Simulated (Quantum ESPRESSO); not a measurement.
# InTe2: single point with RPBE

InTe2:

```
In Te
1.0
     4.02860    0.00000    0.00000
    -2.01430    3.48887    0.00000
     0.00000    0.00000    6.39229
In Te
1 2
Cartesian
  0.0000 0.0000 0.0000
  2.0143 1.1630 4.7856
  0.0000 2.3259 1.6067
```

The cell was built by a generator and needn't be a form met in nature.

```yaml
Program: Quantum ESPRESSO 7.5
Task: single point
Functional: RPBE
Potentials_or_basis: PseudoDojo 0.4.1 SR LDA standard
Cutoff: 1088 eV
Density_cutoff: 4354 eV
k_mesh: 8 × 8 × 4
Occupations: cold, width 0.2 eV
Spin: no spin polarisation
Mixing_beta: 0.5
Most_SCF_iterations: 120
SCF_threshold: 6e-10 Ry
```

The pressure is 10.0 GPa, the largest force is 1.789 eV/Å and the band gap on the k mesh is none (metal or under the smearing width).

Forces on the atoms (eV/Å):
```
In   0.000  0.000  0.000
Te   0.000  0.000 -1.789
Te   0.000  0.000  1.789
```

Levels at points of the mesh, in eV from the Fermi level:
```csv
k point,band 20,band 21,band 22,band 23,band 24,band 25,band 26,band 27
"(0.00, 0.00, 0.00)",-0.15,0.00,0.00,0.56,2.44,3.39,4.80,4.80
"(0.00, 0.00, -0.50)",-0.31,-0.31,0.26,0.26,3.49,3.55,4.40,4.40
"(0.00, -0.50, 0.00)",-2.83,-2.29,-1.21,0.16,1.60,4.01,4.80,5.26
"(0.00, -0.50, -0.50)",-2.03,-1.47,-0.63,-0.46,1.36,4.18,4.38,5.14
```

It took 88 s on 1 thread of AMD EPYC 7R43 64-Core Processor (Zen 3), with other jobs on the host, peak memory 0.21 GiB.

Caveat: the potentials were made for another functional, which shifts forces and pressure; this functional lacks dispersion, which binds the layers, so the pressure and a relaxed spacing across them are unreliable. Spin-orbit coupling is left out, which matters for the levels of Te.
